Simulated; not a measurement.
All numbers below come from DFT PBE, scalar-relativistic, plane waves, PAW. Settings: cutoff 420 eV, Γ-centred meshes spaced at most about 0.3 Å⁻¹, and about 0.25 Å⁻¹ or finer for metals (2π included), Gaussian smearing. No spin polarisation in the final relaxations.

Temperature and zero-point effects are left out. All come from trial cells, and lower structures may exist.

Task: Which of these relaxed structures of Zn₅S₃O₂ is the lowest in energy?
A.

```cif
data_structure
_symmetry_space_group_name_H-M 'I4/mmm'
_symmetry_Int_Tables_number 139
_cell_length_a 3.4646
_cell_length_b 3.4646
_cell_length_c 25.2643
_cell_angle_alpha 90.000
_cell_angle_beta 90.000
_cell_angle_gamma 90.000
_cell_volume 303.25
loop_
_atom_site_label
_atom_site_type_symbol
_atom_site_symmetry_multiplicity
_atom_site_Wyckoff_symbol
_atom_site_fract_x
_atom_site_fract_y
_atom_site_fract_z
_atom_site_occupancy
Zn1 Zn 4 e 0.50000 0.50000 0.16663 1
Zn2 Zn 4 e 0.50000 0.50000 0.40774 1
Zn3 Zn 2 b 0.50000 0.50000 0.00000 1
S1 S 4 e 0.50000 0.50000 0.31508 1
S2 S 2 a 0.00000 0.00000 0.00000 1
O1 O 4 e 0.00000 0.00000 0.41285 1
```

B.

```cif
data_structure
_symmetry_space_group_name_H-M 'Imm2'
_symmetry_Int_Tables_number 44
_cell_length_a 3.6294
_cell_length_b 18.1778
_cell_length_c 5.0417
_cell_angle_alpha 90.000
_cell_angle_beta 90.000
_cell_angle_gamma 90.000
_cell_volume 332.62
loop_
_atom_site_label
_atom_site_type_symbol
_atom_site_symmetry_multiplicity
_atom_site_Wyckoff_symbol
_atom_site_fract_x
_atom_site_fract_y
_atom_site_fract_z
_atom_site_occupancy
Zn1 Zn 4 d 0.50000 0.18568 0.59636 1
Zn2 Zn 4 d 0.50000 0.40022 0.66891 1
Zn3 Zn 2 b 0.50000 0.00000 0.58871 1
S1 S 4 d 0.50000 0.30108 0.37824 1
S2 S 2 a 0.00000 0.00000 0.87744 1
O1 O 4 d 0.00000 0.40538 0.87342 1
```

Result: B. It has S and O ordered on zinc blende sites, space group Imm2 (No. 44); the next, A, with S and O ordered on rock salt sites, space group I4/mmm (No. 139), lies 295 meV/atom higher. Counting O or S atoms around Zn (for each partner element, those within 1.25 times its shortest distance or 1.15 times the sum of covalent radii, where it is the nearest in units of that sum or under 1.3; a slash parts the counts of unlike sites), the lowest has Zn 4 and the next has Zn 2/5/6.

Weakly bound directions are ill-defined at this level, which has no dispersion term (I4/mmm), and this can change margins and order among such cells. Cells relaxed within their symmetry can be saddle points. The Imm2 cell of Zn5S3O2 came from shaking the I4/mmm one. Some structure types and database cells were kept out of the candidates from the start, so a known form may be missing.

Run times: of two of the runs behind this (PBE cell relaxation; inputs of 10 atoms), the shorter took 58 s of wall time and the longer 61 s, on 4 threads of AMD EPYC 9B45 (Zen 5). Launch command: `dft run input.yaml --threads 4 --pin off --max-ram 8192MiB --backend cpu --events-out ev --progress --plain --runs-dir out`. The hosts were shared, and the program was a development build.
